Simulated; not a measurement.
# TiAl: a trial structure relaxed, part 2 of 2

The task: take a trial cell of TiAl to zero force and stress.

DFT PBE, scalar-relativistic, plane waves, PAW.

## Step 5: Final relaxation

The end of the coarse run is made exact in the group found at a tolerance of 0.06 Å and reduced to its primitive cell.

input.yaml

```yaml
crystal:
  lattice:
    - [3.5584688512, 0.0, 0.0]
    - [0.0, 3.5584688512, 0.0]
    - [0.0, 0.0, 7.0352953262]
  atoms:
    - { symbol: Ti, position: [0.0, 0.0, 0.3586515663] }
    - { symbol: Ti, position: [0.0, 0.0, 0.6413484337] }
    - { symbol: Al, position: [0.5, 0.5, 0.0] }
    - { symbol: Al, position: [0.0, 0.0, 0.0] }
basis:
  ecutwfc: 420
kpoints:
  mp_grid: { grid: [14, 14, 8] }
hamiltonian:
  xc: pbe
scf:
  occupations: { method: gaussian, width: 0.1 }
output:
  forces: true
  stress: true
  eigenvalues: true
relax:
  adjacent_minimum: "off"
  f_tol: 0.01
  max_steps: 80
  cell: { stress_tol: 0.05 }
```

Run with:

```console
$ dft run input.yaml --threads 1 --pin off --max-ram 2560MiB --backend cpu --events-out ev --progress --plain --runs-dir out
```

What it wrote (excerpt; [...] marks lines left out):

```text
Warning: RAYON_NUM_THREADS=1 ignored (pool sized by the plan → 1); use --threads N
[...]
Pseudopotentials: kind: paw
Pseudopotential: Ti, paw, valence charge 12, recommended cutoff 420 eV (normal), Ti.paw
Pseudopotential: Al, paw, valence charge 3, recommended cutoff 420 eV (normal), Al.paw
Functional definition: PBE
[...]
Crystal: 4 atoms, lattice volume = 89.086 Å³
Basis set: ecut = 420 eV, 1731 PW (Γ), exchange–correlation on 48×48×96 points (8 copies of the dense FFT grid, shifted against one another)
Bands: 19, of which v1, the nominal top of the filled ones, is band 15 counted from 1 (14 counted from 0)
Symmetry: 16 space group operations
Space group: P4/mmm (ITA 123), of the structure as read, at distance tolerance 4.5e-5 Å
k-points: 180 of 1568
[...]
SCF iter   1: F=—  HF=-6070.430721 eV  |F-HF|=—  |Δ(HF+E_count)|=         —  Δρ=2.72e-2  dr2=2.68e0  ethr=1.77e-3  ⟨swp⟩=5.7  Hψ=17349  notcnv=0
[...]
  P = ⅓ Tr σ = 0.0038 GPa (0.038 kbar)
--- Band table (eV; the first three rows and the last of 180) ---
  k-point 0: bands = ["-49.6649", "-48.8239", "-26.9389", "-25.8515", "-25.8515", "-25.3515", "-25.3515", "-23.9026", "-1.8550", "3.6842", "4.2559", "6.6052", "6.6052", "6.6521", "7.0529", "8.3767", "8.7228", "8.7228", "8.7623"]
[...]
--- Relaxed structure (3 steps of the walk, 3 accepted, 1 SCFs on fresh bases) ---
  F+E_penalty+E_count = -6070.16653943 eV   max|allowed force component| = 4.544e-5 eV/Å   (the final SCF, on the basis selected at the relaxed cell)
  cell:  # Å, volume = 89.1457 Å³
    - [3.56028579743358, 9.590636883243261e-36, 0.0]
    - [9.590636883243261e-36, 3.56028579743358, 0.0]
    - [0.0, 0.0, 7.0328352083948555]
  atoms:
    - { symbol: Ti, position: [1.8953092242379765e-37, -5.202809635163073e-38, 0.35879760641792086] }
    - { symbol: Ti, position: [1.9778935041612e-37, 5.36797819500952e-38, 0.6412023935820792] }
    - { symbol: Al, position: [0.5000000000000001, 0.5000000000000001, 0.0] }
    - { symbol: Al, position: [6.602613179861709e-37, -5.36797819500952e-38, 0.0] }
```

Wall time 1.7 min (1 thread of Intel Xeon at 2.70GHz, shared host); peak memory 0.57 GiB.

Step by step:

```
step  energy from step 1 (eV/cell)  largest force component (eV/Å)  pressure (GPa)  volume (Å³)
   1                        0.0000                          0.0247            0.01        89.09
   2                        0.0000                          0.0160           -0.01        89.14
   3                        0.0000                          0.0000            0.00        89.15
   4                       -0.0001                          0.0000            0.00        89.15
```

Step 1 is the start. Step 4 repeats the geometry before it on a plane-wave basis chosen anew for that cell, so its energy need not be comparable with the rows above.

|  | before | after | change |
| --- | --- | --- | --- |
| a (Å) | 3.558 | 3.560 | +0.1 % |
| b (Å) | 3.558 | 3.560 | +0.1 % |
| c (Å) | 7.035 | 7.033 | 0.0 % |
| volume (Å³/atom) | 22.27 | 22.29 | +0.1 % |
| shortest distance (Å) | 1.989 | 1.986 | -0.1 % |
| space group (0.01 Å) | P4/mmm | P4/mmm | same |

Forces and stress were held to the start's 16 operations: a distortion of lower symmetry was not tested.

## Step 6: A run with other settings

input.yaml

```yaml
crystal:
  lattice:
    - [3.5602857974, 0.0, 0.0]
    - [0.0, 3.5602857974, 0.0]
    - [0.0, 0.0, 7.0328352084]
  atoms:
    - { symbol: Ti, position: [0.0, 0.0, 0.3587976064] }
    - { symbol: Ti, position: [0.0, 0.0, 0.6412023936] }
    - { symbol: Al, position: [0.5, 0.5, 0.0] }
    - { symbol: Al, position: [0.0, 0.0, 0.0] }
basis:
  ecutwfc: 420
kpoints:
  mp_grid: { grid: [1, 1, 1] }
hamiltonian:
  xc: pbe
scf:
  occupations: { method: gaussian, width: 0.1 }
  max_iter: 100
output:
  forces: true
  eigenvalues: true
  stress: true
```

Run with:

```console
$ dft run input.yaml --threads 1 --pin off --max-ram 2560MiB --backend cpu --events-out ev --progress --plain --runs-dir out
```

What it wrote (excerpt; [...] marks lines left out):

```text
Warning: RAYON_NUM_THREADS=1 ignored (pool sized by the plan → 1); use --threads N
[...]
[... 4 set-up lines as earlier in the session ...]
[...]
Crystal: 4 atoms, lattice volume = 89.146 Å³
Basis set: ecut = 420 eV, 1731 PW (Γ), exchange–correlation on 48×48×96 points (8 copies of the dense FFT grid, shifted against one another)
Bands: 19, of which v1, the nominal top of the filled ones, is band 15 counted from 1 (14 counted from 0)
[... 2 set-up lines as earlier in the session ...]
k-points: 1
[...]
SCF iter   1: F=—  HF=-6069.350008 eV  |F-HF|=—  |Δ(HF+E_count)|=         —  Δρ=3.79e-2  dr2=4.06e0  ethr=1.77e-3  ⟨swp⟩=6.0  Hψ=92  notcnv=0
[...]
SCF iter   9: F=-6069.152358 eV  HF=-6069.152358 eV  |F-HF|=1.39e-9  |Δ(HF+E_count)|=   5.81e-9  Δρ=1.17e-6  dr2=2.06e-9  ethr=3.33e-10  ⟨swp⟩=4.0  Hψ=58  notcnv=0
[...]
SCF converged after 9 iterations
Free energy (F): -6069.152358 eV
[...]
E sigma→0 (E₀):  -6069.152358 eV
Fermi energy:    7.798480 eV
[...]
--- Forces (eV/Å), atoms counted from 1 ---
  atom   1  Ti    -0.00000000    -0.00000000    -3.49729623
  atom   2  Ti    -0.00000000    -0.00000000     3.49729623
  atom   3  Al    -0.00000000    -0.00000000     0.00000000
  atom   4  Al    -0.00000000     0.00000000    -0.00000000
[...]
--- Stress (GPa, compression-positive) ---
        0.650766      -0.000000      -0.000000
       -0.000000       0.650766      -0.000000
       -0.000000      -0.000000      11.068282
  P = ⅓ Tr σ = 4.1233 GPa (41.233 kbar)
--- Band table (eV) ---
  k-point 0: bands = ["-49.0848", "-48.2364", "-26.5402", "-25.1959", "-25.1959", "-24.6927", "-24.6927", "-23.4714", "-2.5733", "3.4440", "4.7047", "6.6300", "6.6300", "7.1386", "7.2208", "8.3821", "8.3821", "8.9217", "9.0490"]
```

Run time: 1.3 s. Hardware: 1 thread of Intel Xeon at 2.70GHz, shared host; peak memory 0.3 GiB.

## Step 7: Checking the result

The program finished normally. It gives a largest force of 3.5 eV/Å, far from the sound run.

In the input, kpoints.mp_grid.grid is [1, 1, 1]. Band dispersion is ignored when only one k-point is used.

To undo it: set kpoints.mp_grid.grid to [14, 14, 8].

```tsv
run	ending	energy change	pressure (GPa)	gap (eV)	force (eV/Å)	cycles	time
step 5	converged	0	0.0	0.00	0.00	-	1.7 min
altered	converged	+253.5 meV/atom	4.1	1.16	3.50	9	1.3 s
```

Changing the k-point mesh moves the energy by +253.5 meV/atom, and the pressure goes from 0.0 to 4.1 GPa, a gap of 1.16 eV opens on the mesh and the largest force goes from 0.00 to 3.50 eV/Å. Sampling errors of the energy have no fixed sign. A gap read on a mesh depends on which points the mesh holds, and a coarse mesh shifts the density too.

## Step 8: What came out

What follows sums up all 2 parts. Changes of volume or cell count from the first structure of part 1.

```
                              quantity                                                                      value
symmetry at the end (tolerance 0.05 Å)                                               space group P4/mmm (No. 123)
                     conventional cell  a = 3.560 Å, b = 3.560 Å, c = 7.033 Å, α = 90.00°, β = 90.00°, γ = 90.00°
                                volume                                                              22.29 Å³/atom
              energy over the elements                                                              +1.05 eV/atom
                       gap on the mesh                                                               none (metal)
```

In words: The symmetry goes from space group Cmmm (No. 65) to space group P4/mmm (No. 123), and the volume per atom grows by 25.8 % from the first guess. With a positive formation energy it can't be a ground state. No finished test with a distortion of lower symmetry is shown, so the end may be a saddle point. Other magnetic orders were not searched.
